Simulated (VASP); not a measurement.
Set up this calculation in VASP 6.6.1, as the native input.

```
Task                   : relaxation of cell and atoms
Functional             : PBE
Potentials or basis    : VASP PAW PBE potentials, release 64 (Te, Pt)
Cutoff                 : 520 eV
k mesh                 : 6 × 6 × 4
Occupations            : gaussian, width 0.15 eV
Spin                   : no spin polarisation
Further INCAR settings : PREC = Normal; ALGO = Fast; EDIFF = 0.0001; IBRION = 2; EDIFFG = -0.08; NSW = 24; ISIF = 3
```

The structure of Te2Pt lies in POSCAR:

```
Te2Pt
1.0
    4.2180818700      0.0000000000      0.0000000000
   -2.1090409400      3.6529660600      0.0000000000
    0.0000000000      0.0000000000      4.8635010500
Te Pt
2 1
Direct
    0.3333333300      0.6666666700      0.5000000000
    0.6666666700      0.3333333300      0.5000000000
    0.0000000000      0.0000000000      0.0000000000
```

The cell was built by a generator and needn't be a form met in nature.

One way to write it, as run:

INCAR

```
ALGO = Fast
EDIFF = 1E-4
EDIFFG = -0.08
ENCUT = 520
GGA = PE
IBRION = 2
ISIF = 3
ISMEAR = 0
LASPH = True
LCHARG = False
LREAL = False
LWAVE = False
NELM = 60
NSW = 24
PREC = Normal
SIGMA = 0.15
```

KPOINTS

```
k-points
0
Gamma
  6 6 4
```

Potentials or basis: VASP PAW PBE potentials, release 64 (Te, Pt).

Run with:

```sh
$ cat potpaw_PBE.64/Te/POTCAR potpaw_PBE.64/Pt/POTCAR > POTCAR
$ mpirun -np 1 vasp_std > vasp.out
```

It gave:

```yaml
Relaxed_volume: 23.65 Å³/atom
Relaxed_cell: a = 5.180 Å, b = 5.180 Å, c = 3.053 Å, α = 90.00°, β = 90.00°, γ = 120.00°
Space_group_after_relaxing_to_0.05_Å: P6/mmm (No. 191)
Energy_gained_by_relaxing: 1904.7 meV/atom
Ionic_steps: 17
Pressure_after_relaxing: 0.0 GPa
Band_gap_on_the_k_mesh: none (metal or under the smearing width)
```

It took 98 s on 1 thread of AMD EPYC 9R45 (Zen 5), with other jobs on the host, peak memory 0.12 GiB.
